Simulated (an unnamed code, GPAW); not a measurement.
## A script for NiSeS (PBE in single-zeta orbitals)

These are simulated results from GPAW 26.7.0, not measurements. The cell was built from a prototype and was relaxed with r2SCAN in plane waves (unnamed code). It may be hypothetical. It is a single sheet, repeated along a and b, with vacuum along c. All runs are without spin polarisation, and a magnetic state may lie lower.

In-plane lattice: a = 3.490 Å, b = 3.490 Å, γ = 120.0°; thickness between the outer nuclei 2.36 Å. Ni is surrounded by 3 S at 2.28 Å and 3 Se at 2.40 Å; S is surrounded by 3 Ni at 2.28 Å and 1 Se at 2.36 Å; Se is surrounded by 1 S at 2.36 Å and 3 Ni at 2.40 Å.

The basis is minimal: single zeta, one radial function for each shell that the log's basis lists. It describes the filled bands fairly and the empty ones poorly.

Input script:

```python
import json
from ase import Atoms
from gpaw import GPAW, PW, FermiDirac

atoms = Atoms(['Ni', 'S', 'Se'],
              cell=[[3.49006035, 0.0, 0.0], [-1.74503018, 3.02248093, 0.0], [0.0, 0.0, 29.91933428]],
              scaled_positions=[[0.333333333, 0.666666667, 0.303414315], [0.666666667, 0.333333333, 0.33891775], [0.666666667, 0.333333333, 0.260094432]],
              pbc=True)
calc = GPAW(mode='lcao', basis='sz(dzp)', h=0.2, xc='PBE', kpts={'size': (6, 6, 1), 'gamma': True},
            occupations=FermiDirac(0.02), maxiter=100, legacy_gpaw=True, txt='gpaw.txt')
atoms.calc = calc
res = {'energy': atoms.get_potential_energy(force_consistent=True)}
res['electrons'] = calc.get_number_of_electrons()
res['k'] = calc.get_ibz_k_points().tolist()
res['levels'] = [calc.get_eigenvalues(kpt=i).tolist() for i in range(len(res['k']))]
points = [[0.0, 0.0, 0.0], [0.5, 0.0, 0.0], [0.333333, 0.333333, 0.0], [0.1, 0.0, 0.0]]
bands = calc.fixed_density(kpts=points, symmetry='off', txt='bands.txt')
res['points'] = [bands.get_eigenvalues(kpt=i).tolist() for i in range(len(points))]
json.dump(res, open('results.json', 'w'))
print('free energy (eV):', round(res['energy'], 5))
```

Command: `python run.py`.

The log gpaw.txt, trimmed of paths, versions and times, then the last line on the terminal. An iter line gives the energy in eV and the logarithms of the changes of orbitals (plane waves alone) and density (c: converged):

```
___ ___ ___ _ _ _
 |   |   |_  | | | |

 | | | | | . | | | |

 |__ |  _|___|_____|  26.7.0
 |___|_|

Input parameters:
  basis: sz(dzp)
  h: 0.2
  kpts: {gamma: True,
         size: (6, 6, 1)}
  maxiter: 100
  mode: lcao
  occupations: {fixmagmom: False,
                name: fermi-dirac,
                width: 0.02}
  xc: PBE

System changes: positions, numbers, cell, pbc, initial_charges, initial_magmoms

Initialize ...

species:
  Ni:
    name:    Nickel
    Z:       28.0
    valence: 16
    core:    12
    charge:  0.0  # [|e|]
    compensation charges:
      type: gauss
      rc: 0.36  # [Å]
      lmax: 2
    cutoffs:
      filter: 2.14  # [Å]
      core: 1.98  # [Å]
    projectors
    | kind |    occ | energy [eV] | rcut [Å] |

    |------|--------|-------------|----------|

    |   4s |  2.000 |      -5.642 |    1.164 |

    |   3p |  6.000 |     -71.394 |    1.207 |

    |   4p |  0.000 |      -1.226 |    1.207 |

    |   3d |  8.000 |      -8.875 |    1.138 |

    |    s |        |      21.570 |    1.164 |

    |    d |        |      18.337 |    1.138 |

    LCAO basis set for Ni:
      Name: sz(dzp)
      Number of radial functions: 4
      Number of spherical harmonics: 12
        l=0, rc=8.5156 Bohr: 4s-sz confined orbital
        l=1, rc=2.9375 Bohr: 3p-sz confined orbital
        l=1, rc=12.4062 Bohr: 4p-sz confined orbital
        l=2, rc=4.6875 Bohr: 3d-sz confined orbital
      Number of RI-basis functions 0

  S:
    name:    Sulfur
    Z:       16.0
    valence: 6
    core:    10
    charge:  0.0  # [|e|]
    compensation charges:
      type: gauss
      rc: 0.24  # [Å]
      lmax: 2
    cutoffs:
      filter: 1.77  # [Å]
      core: 1.66  # [Å]
    projectors
    | kind |    occ | energy [eV] | rcut [Å] |

    |------|--------|-------------|----------|

    |   3s |  2.000 |     -17.254 |    0.974 |

    |   3p |  4.000 |      -7.008 |    0.979 |

    |    s |        |       9.957 |    0.974 |

    |    p |        |      20.203 |    0.979 |

    |    d |        |       0.000 |    0.900 |

    LCAO basis set for S:
      Name: sz(dzp)
      Number of radial functions: 2
      Number of spherical harmonics: 4
        l=0, rc=5.5156 Bohr: 3s-sz confined orbital
        l=1, rc=6.9375 Bohr: 3p-sz confined orbital
      Number of RI-basis functions 0

  Se:
    name:    Selenium
    Z:       34.0
    valence: 6
    core:    28
    charge:  0.0  # [|e|]
    compensation charges:
      type: gauss
      rc: 0.27  # [Å]
      lmax: 2
    cutoffs:
      filter: 1.77  # [Å]
      core: 2.67  # [Å]
    projectors
    | kind |    occ | energy [eV] | rcut [Å] |

    |------|--------|-------------|----------|

    |   4s |  2.000 |     -17.277 |    0.847 |

    |   4p |  4.000 |      -6.512 |    1.005 |

    |    s |        |       9.935 |    0.847 |

    |    p |        |      20.699 |    1.005 |

    |    d |        |       0.000 |    0.847 |

    LCAO basis set for Se:
      Name: sz(dzp)
      Number of radial functions: 2
      Number of spherical harmonics: 4
        l=0, rc=5.7344 Bohr: 4s-sz confined orbital
        l=1, rc=7.2656 Bohr: 4p-sz confined orbital
      Number of RI-basis functions 0

Reference energy: -118329.150475  # eV

Spin-paired calculation

Convergence criteria:
 Maximum [total energy] change in last 3 cyles: 0.0005 eV / valence electron
 Maximum integral of absolute [dens]ity change: 0.0001 electrons / valence electron
 Maximum integral of absolute [eigenst]ate change: 4e-08 eV^2 / valence electron
 Maximum number of scf [iter]ations: 100
 (Square brackets indicate name in SCF output, whereas a 'c' in
 the SCF output indicates the quantity has converged.)

Symmetries present (total): 1

  ( 1  0  0)
  ( 0  1  0)
  ( 0  0  1)

36 k-points: 6 x 6 x 1 Monkhorst-Pack grid + [1/12,1/12,0.000000]
20 k-points in the irreducible part of the Brillouin zone
       k-points in crystal coordinates                weights
   0:     0.00000000    0.00000000    0.00000000          1/36
   1:     0.00000000    0.16666667    0.00000000          2/36
   2:     0.00000000    0.33333333    0.00000000          2/36
   3:     0.00000000    0.50000000    0.00000000          1/36
   4:     0.16666667   -0.33333333    0.00000000          2/36
   5:     0.16666667   -0.16666667    0.00000000          2/36
   6:     0.16666667    0.00000000    0.00000000          2/36
   7:     0.16666667    0.16666667    0.00000000          2/36
   8:     0.16666667    0.33333333    0.00000000          2/36
   9:     0.16666667    0.50000000    0.00000000          2/36
          ...
  19:     0.50000000    0.50000000    0.00000000          1/36

Wave functions: LCAO
  Diagonalizer: Serial LAPACK
  Atomic Correction: dense with blas
  Data-type: complex

Occupation numbers: Fermi-Dirac:
  width: 0.0200  # eV

Eigensolver
   LCAO using direct dense diagonalizer

Densities:
  Coarse grid: 16*16*148 grid
  Fine grid: 32*32*296 grid
  Total Charge: 0.000000

Density mixing:
  Method: separate
  Backend: msr1
  Linear mixing parameter: 0.05
  old densities: 10
  Width of damping distribution: 1.1
  Damping of long wavelength oscillations: 20

Hamiltonian:
  XC and Coulomb potentials evaluated on a 32*32*296 grid
  Using the PBE Exchange-Correlation functional
  Interpolation: tri-quintic (5. degree polynomial)
  Poisson solver: FastPoissonSolver using
    Stencil: 8*3+1=25 point O(h^6) finite-difference Laplacian
    FFT axes: [np.int64(0), np.int64(1), np.int64(2)]
    FST axes: []

XC parameters: PBE with 2 nearest neighbor stencil

Total number of cores used: 1

Number of atoms: 3
Number of atomic orbitals: 20
Number of bands in calculation: 20
Number of valence electrons: 28
Bands to converge: occupied
Positions:
   0 Ni    -0.000000    2.014987    9.077954    ( 0.0000,  0.0000,  0.0000)
   1 S      1.745030    1.007494   10.140193    ( 0.0000,  0.0000,  0.0000)
   2 Se     1.745030    1.007494    7.781852    ( 0.0000,  0.0000,  0.0000)

Unit cell:
           periodic     x           y           z      points  spacing
  1. axis:    yes    3.490060    0.000000    0.000000    16     0.1889
  2. axis:    yes   -1.745030    3.022481    0.000000    16     0.1889
  3. axis:    yes    0.000000    0.000000   29.919334   148     0.2022

  Lengths:   3.490060   3.490060  29.919334
  Angles:   90.000000  90.000000 120.000000

Effective grid spacing dv^(1/3) = 0.2027

iter:   1   -14.226893        c
iter:   2   -12.283767        c -1.23
iter:   3   -11.205512        c -1.36
iter:   4   -10.393314        c -1.34
iter:   5   -10.456778        c -1.67
iter:   6   -10.181497        c -1.58
iter:   7   -10.142176        c -2.02
iter:   8   -10.142204        c -2.34
iter:   9   -10.137174c       c -2.40
iter:  10   -10.136859c       c -2.89
iter:  11   -10.136671c       c -3.11
iter:  12   -10.136563c       c -3.34
iter:  13   -10.136546c       c -3.78
iter:  14   -10.136544c       c -4.18c

Converged after 14 iterations.

Energy contributions relative to reference atoms: (reference = -118329.150475)

Kinetic:        +96.164420
Potential:      -82.401435
External:        +0.000000
XC:             -24.020933
Entropy (-ST):   -0.004318
Local:           +0.123563
SIC:             +0.000000
--------------------------
Free energy:    -10.138703
Extrapolated:   -10.136544

Showing only first 2 kpts
 Kpt  Band  Eigenvalues  Occupancy
  0    12     -2.10015    0.00000
  0    13     -2.10002    0.00000
  0    14     -2.04214    0.00000
  0    15     -2.04179    0.00000

  1    12     -2.81125    2.00000
  1    13     -2.55087    1.99952
  1    14     -2.37029    0.66461
  1    15     -1.96254    0.00000

Fermi level: -2.38425

No gap
No difference between direct/indirect transitions

free energy (eV): -10.1387
```

The gap in the log is over the mesh alone; results.json adds the listed points. PBE in single-zeta orbitals gives no gap (an overlap of 0.27 eV at the points read). On the same cell, plane-wave PBE (unnamed code, 12×12×1 k points and the special points) gives no gap (an overlap of 0.40 eV at the points read) and r2SCAN no gap (an overlap of 0.28 eV at the points read); on shared hosts these took about 16 and 46 core-seconds on the 3-atom cell.

The runs are scalar-relativistic, without spin-orbit coupling.
